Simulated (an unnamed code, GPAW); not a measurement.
MgSe: GLLB-SC, run from Python

These are simulated results from GPAW 26.7.0, not measurements. The cell was built from a prototype and was relaxed with r2SCAN in plane waves (unnamed code). Not every such cell is a known phase. All runs are without spin polarisation.

It is hexagonal, P6_3mc (No. 186); a = 4.223 Å, c = 6.812 Å in the conventional setting, 26.30 Å³ an atom. Mg is surrounded by 4 Se at 2.57–2.58 Å; Se is surrounded by 4 Mg at 2.57–2.58 Å.

GLLB-SC is a model potential. Its fundamental gap is the Kohn-Sham gap plus a derivative discontinuity, which the script evaluates at the band edges among the listed k points. Its total energy isn't variational and serves nothing here.

Input script:

```python
import json
from ase import Atoms
from gpaw import GPAW, PW, FermiDirac

atoms = Atoms(['Mg', 'Mg', 'Se', 'Se'],
              cell=[[4.222807, -0.0, -0.0], [-2.111403, 3.657058, 0.0], [-0.0, -0.0, 6.812162]],
              scaled_positions=[[0.333333, 0.666667, -0.00191], [0.666667, 0.333333, 0.49809], [0.333333, 0.666667, 0.37691], [0.666667, 0.333333, 0.87691]],
              pbc=True)
calc = GPAW(mode=PW(400), xc='GLLBSC', kpts={'size': (6, 6, 4), 'gamma': True},
            occupations=FermiDirac(0.02), maxiter=100, legacy_gpaw=True, txt='gpaw.txt')
atoms.calc = calc
res = {'energy': atoms.get_potential_energy(force_consistent=True)}
res['electrons'] = calc.get_number_of_electrons()
res['k'] = calc.get_ibz_k_points().tolist()
res['levels'] = [calc.get_eigenvalues(kpt=i).tolist() for i in range(len(res['k']))]
points = [[0.0, 0.0, 0.0], [0.5, 0.0, 0.0], [0.333333, 0.333333, 0.0], [0.0, 0.0, 0.5], [0.5, 0.0, 0.5], [0.333333, 0.333333, 0.5]]
bands = calc.fixed_density(kpts=points, symmetry='off', nbands=round(res['electrons']) // 2 + 6, convergence={'bands': -2}, txt='bands.txt')
res['points'] = [bands.get_eigenvalues(kpt=i).tolist() for i in range(len(points))]
homo, lumo = bands.get_homo_lumo()
potential = calc.hamiltonian.xc.response.calculate_discontinuity_potential(homo, lumo)
res['discontinuity'] = bands.hamiltonian.xc.response.calculate_discontinuity(potential)
json.dump(res, open('results.json', 'w'))
print('free energy (eV):', round(res['energy'], 5))
```

Command: `python run.py`.

The log gpaw.txt, trimmed of paths, versions and times, then the last line on the terminal. An iter line gives the energy in eV and the logarithms of the changes of orbitals (plane waves alone) and density (c: converged):

```
___ ___ ___ _ _ _
 |   |   |_  | | | |

 | | | | | . | | | |

 |__ |  _|___|_____|  26.7.0
 |___|_|

Input parameters:
  kpts: {gamma: True,
         size: (6, 6, 4)}
  maxiter: 100
  mode: {ecut: 400.0,
         name: pw}
  occupations: {fixmagmom: False,
                name: fermi-dirac,
                width: 0.02}
  xc: GLLBSC

System changes: positions, numbers, cell, pbc, initial_charges, initial_magmoms

Initialize ...

species:
  Mg:
    name:    Magnesium
    Z:       12.0
    valence: 10
    core:    2
    charge:  0.0  # [|e|]
    compensation charges:
      type: gauss
      rc: 0.33  # [Å]
      lmax: 2
    cutoffs:
      filter: 1.86  # [Å]
      core: 0.54  # [Å]
    projectors
    | kind |    occ | energy [eV] | rcut [Å] |

    |------|--------|-------------|----------|

    |   2s |  2.000 |     -81.998 |    1.090 |

    |   3s |  2.000 |      -6.877 |    1.090 |

    |   2p |  6.000 |     -48.239 |    1.085 |

    |   3p |  0.000 |      -3.605 |    1.085 |

    |    d |        |       0.000 |    1.037 |

    Using partial waves for Mg as LCAO basis

  Se:
    name:    Selenium
    Z:       34.0
    valence: 6
    core:    28
    charge:  0.0  # [|e|]
    compensation charges:
      type: gauss
      rc: 0.27  # [Å]
      lmax: 2
    cutoffs:
      filter: 1.77  # [Å]
      core: 2.61  # [Å]
    projectors
    | kind |    occ | energy [eV] | rcut [Å] |

    |------|--------|-------------|----------|

    |   4s |  2.000 |     -19.929 |    0.847 |

    |   4p |  4.000 |      -9.440 |    1.005 |

    |    s |        |       7.282 |    0.847 |

    |    p |        |      17.771 |    1.005 |

    |    d |        |       0.000 |    0.847 |

    Using partial waves for Se as LCAO basis

Reference energy: -142989.761398  # eV

Spin-paired calculation

Convergence criteria:
 Maximum [total energy] change in last 3 cyles: 0.0005 eV / valence electron
 Maximum integral of absolute [dens]ity change: 0.0001 electrons / valence electron
 Maximum integral of absolute [eigenst]ate change: 4e-08 eV^2 / valence electron
 Maximum number of scf [iter]ations: 100
 (Square brackets indicate name in SCF output, whereas a 'c' in
 the SCF output indicates the quantity has converged.)

Symmetries present (total): 1

  ( 1  0  0)
  ( 0  1  0)
  ( 0  0  1)

144 k-points: 6 x 6 x 4 Monkhorst-Pack grid + [1/12,1/12,1/8]
76 k-points in the irreducible part of the Brillouin zone
       k-points in crystal coordinates                weights
   0:     0.00000000    0.00000000    0.00000000          1/144
   1:     0.00000000    0.00000000    0.25000000          2/144
   2:     0.00000000    0.00000000    0.50000000          1/144
   3:     0.00000000    0.16666667   -0.25000000          2/144
   4:     0.00000000    0.16666667    0.00000000          2/144
   5:     0.00000000    0.16666667    0.25000000          2/144
   6:     0.00000000    0.16666667    0.50000000          2/144
   7:     0.00000000    0.33333333   -0.25000000          2/144
   8:     0.00000000    0.33333333    0.00000000          2/144
   9:     0.00000000    0.33333333    0.25000000          2/144
          ...
  75:     0.50000000    0.50000000    0.50000000          1/144

Wave functions: Plane wave expansion
  Cutoff energy: 400.000 eV
  Number of coefficients (min, max): 1882, 1930
  Pulay-stress correction: 0.000000 eV/Ang^3 (de/decut=0.000000)
  Using FFTW library
  ScaLapack parameters: grid=1x1, blocksize=None
  Wavefunction extrapolation:
    Improved wavefunction reuse through dual PAW basis

Occupation numbers: Fermi-Dirac:
  width: 0.0200  # eV

Eigensolver
   Davidson(niter=2)

Densities:
  Coarse grid: 20*20*32 grid
  Fine grid: 40*40*64 grid
  Total Charge: 0.000000

Density mixing:
  Method: separate
  Backend: msr1
  Linear mixing parameter: 0.05
  old densities: 10
  Width of damping distribution: 1.1
  Damping of long wavelength oscillations: 20

Hamiltonian:
  XC and Coulomb potentials evaluated on a 40*40*64 grid
  Using the GLLBSC Exchange-Correlation functional
  External potential:
    NoExternalPotential

XC parameters: GLLBSC functional being used consists of
  -----------------------------------------------------------------------
  | Weight | Module     | Description                                   |

  -----------------------------------------------------------------------
  |  1.000 | SCREENING  | GGA_X_PBE_SOL with 2 nearest neighbor stencil |

  |  1.000 | RESPONSE   | eps=0.0500 eV                                 |

  |  1.000 | XC         | GGA_C_PBE_SOL with 2 nearest neighbor stencil |

  -----------------------------------------------------------------------

Total number of cores used: 1

Number of atoms: 4
Number of atomic orbitals: 24
Number of bands in calculation: 24
Number of valence electrons: 32
Bands to converge: occupied

... initialized

Initializing position-dependent things.

Density initialized from atomic densities
Creating initial wave functions:
  24 bands from LCAO basis set
Positions:
   0 Mg    -0.000002    2.438040   -0.013011    ( 0.0000,  0.0000,  0.0000)
   1 Mg     2.111406    1.219018    3.393070    ( 0.0000,  0.0000,  0.0000)
   2 Se    -0.000002    2.438040    2.567572    ( 0.0000,  0.0000,  0.0000)
   3 Se     2.111406    1.219018    5.973653    ( 0.0000,  0.0000,  0.0000)

Unit cell:
           periodic     x           y           z      points  spacing
  1. axis:    yes    4.222807   -0.000000   -0.000000    20     0.1829
  2. axis:    yes   -2.111403    3.657058    0.000000    20     0.1829
  3. axis:    yes   -0.000000   -0.000000    6.812162    32     0.2129

  Lengths:   4.222807   4.222807   6.812162
  Angles:   90.000000  90.000000 119.999995

Effective grid spacing dv^(1/3) = 0.2018

iter:   1   -17.916781
iter:   2   -19.771312   -0.87  -1.14
iter:   3   -20.275340   -1.81  -1.01
iter:   4   -19.469432   -2.35  -0.98
iter:   5   -18.077050   -2.20  -1.04
iter:   6   -16.828939   -1.98  -1.24
iter:   7   -16.169685   -1.80  -1.51
iter:   8   -15.923442   -3.37  -1.43
iter:   9   -15.842064   -2.36  -1.31
iter:  10   -16.004485   -2.77  -1.69
iter:  11   -16.085209   -3.42  -2.22
iter:  12   -16.068635   -4.62  -3.27
iter:  13   -16.056761   -5.91  -3.69
iter:  14   -16.055399c  -6.66  -4.22c
iter:  15   -16.057142c  -7.31  -4.36c
iter:  16   -16.056909c  -8.14c -5.30c

Converged after 16 iterations.

Energy contributions relative to reference atoms: (reference = -142989.761398)

Kinetic:        +68.963166
Potential:      -62.514254
External:        +0.000000
XC:             -22.714835
Entropy (-ST):   -0.000000
Local:           +0.209013
SIC:             +0.000000
--------------------------
Free energy:    -16.056909
Extrapolated:   -16.056909

GLLBSC response reference energy: 0.54006 eV (from HOMO)

Showing only first 2 kpts
 Kpt  Band  Eigenvalues  Occupancy
  0    14      0.47584    2.00000
  0    15      0.54006    2.00000
  0    16      3.92809    0.00000
  0    17      5.18220    0.00000

  1    14      0.41144    2.00000
  1    15      0.41145    2.00000
  1    16      4.60865    0.00000
  1    17      5.30418    0.00000

Fermi level: 2.58476

Gap: 3.388 eV
Transition (v -> c):
  (s=0, k=0, n=15, [0.00, 0.00, 0.00]) -> (s=0, k=0, n=16, [0.00, 0.00, 0.00])
No difference between direct/indirect transitions

free energy (eV): -16.05691
```

The gap in the log is over the mesh alone; results.json adds the listed points. GLLB-SC gives a gap of 4.99 eV (3.388 eV Kohn-Sham over the listed points plus 1.606 eV discontinuity). On the same cell, plane-wave PBE (unnamed code, 12×12×4 k points and the special points) gives a gap of 2.66 eV and r2SCAN a gap of 3.35 eV; on shared hosts these took about 16 and 39 core-seconds on the 4-atom cell. Semilocal gaps usually lie below measured ones.

The runs are scalar-relativistic, without spin-orbit coupling.
